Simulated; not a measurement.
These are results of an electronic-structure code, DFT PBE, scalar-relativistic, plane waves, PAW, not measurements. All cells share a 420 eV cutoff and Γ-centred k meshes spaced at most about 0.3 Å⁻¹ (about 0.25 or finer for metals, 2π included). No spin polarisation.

All energies are static (0 K, no zero-point motion).

Two relaxed structures of GaSb3:

A.

```xyz
8
Lattice="4.3973 0.0000 0.0000 -2.1986 3.8081 0.0000 0.0000 0.0000 14.8156" Properties=species:S:1:pos:R:3 pbc="T T T"
Ga    0.0000    2.5388    0.9618
Ga    2.1986    1.2694    4.5565
Sb    0.0000    0.0000   14.8107
Sb    0.0000    2.5388    3.6908
Sb    2.1986    1.2694    7.2989
Sb    0.0000    0.0000    8.7821
Sb    0.0000    2.5388   10.9686
Sb    2.1986    1.2694   12.5043
```

B.

```xyz
8
Lattice="4.7287 0.0000 0.0000 -2.3644 4.0952 0.0000 0.0000 0.0000 11.7280" Properties=species:S:1:pos:R:3 pbc="T T T"
Ga    0.0000    2.7301    2.9320
Ga    2.3644    1.3651    8.7960
Sb    0.0000    0.0000    2.9320
Sb    0.0000    0.0000    8.7960
Sb    0.0000    2.7301    6.5608
Sb    2.3644    1.3651    0.6968
Sb    0.0000    2.7301   11.0312
Sb    2.3644    1.3651    5.1672
```

Task: Which form is favoured at zero pressure, and by what margin per atom?

Result: A is lower, by 164 meV/atom. A has space group P3m1 (No. 156), 31.0 Å³/atom and no gap on its mesh; B has space group P6_3/mmc (No. 194), 28.4 Å³/atom and no gap. Counting Sb atoms around Ga (those within 1.25 times the shortest such distance or 1.15 times the sum of covalent radii, 1.27 where that leaves under three), A has Ga 4 and B has Ga 3. A holds Sb–Sb nets (shortest 2.94 Å); in B the shortest Sb–Sb distance is 3.07 Å, near bonding range too. The lower one is the more open, so pressure narrows the difference. In A, Ga on its first site is surrounded by 4 Sb at 2.72–2.73 Å; around Ga on its second site lie 4 Sb at 2.68–2.74 Å; around Sb on its first site lie 3 Ga at 2.72 Å and 3 Sb at 3.43 Å; 5 more sites not described. In B, Ga has 3 Sb at 2.73 Å and 8 Sb at 3.53–3.63 Å; around Sb on a site of symmetry -6m2 lie 3 Ga at 2.73 Å and 6 Sb at 3.53 Å; Sb on a site of symmetry 3m is surrounded by 3 Sb at 3.07 Å, 3 Sb at 3.53 Å and 4 Ga at 3.53–3.63 Å. Both come from invented guesses.

These runs have no spin–orbit coupling, which can matter for Sb. Cells relaxed within their symmetry can be saddle points.
